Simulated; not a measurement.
CaF2 (fluorite), relaxed with r2SCAN. Space group Fm-3m (No. 225), cubic; a = 5.439 Å in the conventional setting, 13.41 Å³ an atom. Around Ca lie 8 F at 2.36 Å; around F lie 4 Ca at 2.36 Å.

The axes x, y and z are those of this cell:
```xyz
3
Lattice="0.0000 2.7196 2.7196 2.7196 0.0000 2.7196 2.7196 2.7196 0.0000" Properties=species:S:1:pos:R:3 pbc="T T T"
Ca    0.0000    0.0000    0.0000
F     1.3598    1.3598    1.3598
F     4.0794    4.0794    4.0794
```

Unstrained: The PBE gap is indirect, 7.376 eV (X to Γ), below the direct gap of 7.633 eV at Γ. r2SCAN gives an indirect gap of 8.032 eV, from X to Γ; the least direct gap is 8.293 eV at Γ. With HSE06 the valence top lies at X and the conduction bottom at Γ, 9.449 eV higher; the smallest vertical gap, at Γ, is 9.719 eV. Meshes: PBE 8×8×8, r2SCAN 8×8×8, HSE06 6×6×6. Strains are changes of length per length. After each strain the atoms were relaxed again with r2SCAN within the symmetry that the strain leaves, so tilts or polar shifts that break it weren't tested; points keep the names that they have in the unstrained zone. No spin polarisation and no zero-point or thermal motion.

Question: Apply epitaxial +3.0 % in the xy plane, free normal strain -1.54 %. How far does the gap move, against the unstrained cell?

Answer: PBE: the gap goes from 7.376 to 6.906 eV (-0.470 eV); the X points, equivalent before, split by 247 meV, and the valence top lies at those like (1/2, 1/2, 0). r2SCAN: the gap goes from 8.032 to 7.559 eV (-0.473 eV); the X points, equivalent before, split by 248 meV, and the valence top lies at those like (1/2, 1/2, 0). HSE06: the gap goes from 9.449 to 8.966 eV (-0.483 eV); the X points, equivalent before, split by 241 meV, and the valence top lies at those like (1/2, 1/2, 0). The r2SCAN energy rises by 13.8 meV an atom.

Question: Estimate what epitaxial +1.0 % in the xy plane, free normal strain -0.54 % does to the gap.

Answer: PBE: the gap goes from 7.376 to 7.226 eV (-0.150 eV); the X points, equivalent before, split by 86 meV, and the valence top lies at those like (1/2, 1/2, 0). r2SCAN: the gap goes from 8.032 to 7.881 eV (-0.151 eV); the X points, equivalent before, split by 86 meV, and the valence top lies at those like (1/2, 1/2, 0). HSE06: the gap goes from 9.449 to 9.295 eV (-0.154 eV); the X points, equivalent before, split by 84 meV, and the valence top lies at those like (1/2, 1/2, 0). The r2SCAN energy rises by 1.6 meV an atom.

Question: For epitaxial +4.0 % in the xy plane, how far does the free direction move, and what happens to the gap?

Answer: The normal strain at zero normal stress is -2.00 %, 0.50 of the in-plane strain with the sign turned. PBE: the gap goes from 7.376 to 6.740 eV (-0.636 eV); the X points, equivalent before, split by 272 meV, and the valence top lies at those like (1/2, 1/2, 0). r2SCAN: the gap goes from 8.032 to 7.391 eV (-0.641 eV); the X points, equivalent before, split by 264 meV, and the valence top lies at those like (1/2, 1/2, 0). HSE06: the gap goes from 9.449 to 8.795 eV (-0.654 eV); the X points, equivalent before, split by 271 meV, and the valence top lies at those like (1/2, 1/2, 0).

Question: For epitaxial -1.0 % in the xy plane, how far does the free direction move, and what happens to the gap?

Answer: The normal strain at zero normal stress is +0.57 %, 0.57 of the in-plane strain with the sign turned. PBE: the gap goes from 7.376 to 7.426 eV (+0.050 eV). r2SCAN: the gap goes from 8.032 to 8.081 eV (+0.049 eV). HSE06: the gap goes from 9.449 to 9.506 eV (+0.057 eV).

Question: For epitaxial -2.0 % in the xy plane, how far does the free direction move, and what happens to the gap?

Answer: The normal strain at zero normal stress is +1.18 %, 0.59 of the in-plane strain with the sign turned. PBE: the gap goes from 7.376 to 7.458 eV (+0.082 eV). r2SCAN: the gap goes from 8.032 to 8.112 eV (+0.080 eV). HSE06: the gap goes from 9.449 to 9.545 eV (+0.096 eV).

Question: For epitaxial +2.0 % in the xy plane, how far does the free direction move, and what happens to the gap?

Answer: The normal strain at zero normal stress is -1.05 %, 0.53 of the in-plane strain with the sign turned. PBE: the gap goes from 7.376 to 7.068 eV (-0.308 eV); the X points, equivalent before, split by 168 meV, and the valence top lies at those like (1/2, 1/2, 0). r2SCAN: the gap goes from 8.032 to 7.723 eV (-0.309 eV); the X points, equivalent before, split by 169 meV, and the valence top lies at those like (1/2, 1/2, 0). HSE06: the gap goes from 9.449 to 9.133 eV (-0.316 eV); the X points, equivalent before, split by 164 meV, and the valence top lies at those like (1/2, 1/2, 0).

Question: Estimate what epitaxial -3.0 % in the xy plane, free normal strain +1.82 % does to the gap.

Answer: PBE: the gap goes from 7.376 to 7.469 eV (+0.093 eV). r2SCAN: the gap goes from 8.032 to 8.120 eV (+0.088 eV). HSE06: the gap goes from 9.449 to 9.564 eV (+0.115 eV). The r2SCAN energy rises by 15.3 meV an atom.

Question: For epitaxial -4.0 % in the xy plane, how far does the free direction move, and what happens to the gap?

Answer: The normal strain at zero normal stress is +2.50 %, 0.63 of the in-plane strain with the sign turned. PBE: the gap goes from 7.376 to 7.453 eV (+0.077 eV). r2SCAN: the gap goes from 8.032 to 8.101 eV (+0.069 eV). HSE06: the gap goes from 9.449 to 9.558 eV (+0.109 eV).

The meshes of the hybrids are coarse, so their gaps aren't converged to the digits shown.

Wall time of the runs with 3 atoms in the input: PBE single point (9 runs), 0.9 to 1.5 s each on 2 threads; r2SCAN single point (9 runs), 1.6 to 3.2 s each on 2 threads; HSE06 single point (9 runs), 13 to 16 s each on one NVIDIA H100 GPU, with 2 threads. They ran on 2 threads of AMD EPYC 7R13 (Zen 3), plus one NVIDIA H100 GPU for 9 of the runs. The times give a sense of scale, and aren't a controlled comparison. The hosts were shared, so the times are rough. The program was a development build.
